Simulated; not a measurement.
## Co2Ru: competing structures

The calculation used DFT PBE, scalar-relativistic, plane waves, PAW. All cells share a 420 eV cutoff and Γ-centred k meshes spaced at most about 0.3 Å⁻¹ (about 0.25 or finer for metals, 2π included). Spin is collinear.

Formation energies are uncorrected and refer to the elements' standard structures at the same level.

All energies are static (0 K, no zero-point motion). Larger cells and other orderings weren't all tried, so the list isn't exhaustive. The magnetic state reached may not be the lowest.

Invented guesses were relaxed alike, and ends that match in structure, energy and magnetic state were merged. ΔE counts from the first row. Coordination counts all near atoms (those within 1.25 times the shortest distance at each site; a plus sign parts nearer from farther groups). The ends were matched against large subsets of the Crystallography Open Database and the Materials Project, so a missing match doesn't prove that a structure is unreported.

```tsv
#	reached from	type and space group	atoms	Å³/atom	coordination	ΔE (meV/atom)	gap on mesh (eV)	moments	in databases
1	Co and Ru ordered on hcp sites	P-6m2 (No. 187)	6	12.0	Co 12, Ru 12	0	0.00	opposed, unequal moments (Co +1.6, Co -1.2 μB)	no match
2	cubic Laves (C15) type (Fd-3m)	cubic Laves (C15), Fd-3m (No. 227)	6	12.1	Co 6+6, Ru 16	88	0.00	parallel, 1.8 μB	no match
3	fluorite type (Fm-3m)	fluorite, Fm-3m (No. 225)	3	14.2	Co 4+6, Ru 8	647	0.00	parallel, 1.0 μB	no match
```

The lowest: Space group P-6m2 (No. 187), hexagonal, a = 2.612 Å, c = 12.163 Å. Co on a site of symmetry 3m has 9 Co at 2.47–2.61 Å and 3 Ru at 2.56 Å; Co on a site of symmetry -6m2 has 12 Co at 2.47–2.61 Å; around Ru lie 6 Co at 2.55–2.56 Å and 6 Ru at 2.61 Å; Co on a second site of symmetry -6m2 is surrounded by 6 Ru at 2.55 Å and 6 Co at 2.61 Å. Its energy over the elements is +0.11 eV/atom. The separate elements lie lower, so it is unstable against them. An observed structure of this formula, if there is one, may be missing.

Space group P-6m2 (No. 187). a = 2.612 Å, b = 2.612 Å, c = 12.163 Å, α = 90.00°, β = 90.00°, γ = 120.00°
```tsv
atom	site	symmetry	x	y	z
Co	2i	3m.	0.6667	0.3333	0.3390
Co	1b	-6m2	0.0000	0.0000	0.5000
Ru	2g	3m.	0.0000	0.0000	0.1687
Co	1e	-6m2	0.6667	0.3333	0.0000
```

The second: Space group Fd-3m (No. 227), cubic, a = 6.618 Å. Around Co lie 6 Co at 2.34 Å and 6 Ru at 2.74 Å; Ru has 12 Co at 2.74 Å and 4 Ru at 2.87 Å. Counting all near atoms, the first has Co 12, Ru 12 and the second has Co 6+6, Ru 16. Cells relaxed within their symmetry can be saddle points. Some candidate types were left out of the draw beforehand, so a known form may be missing.
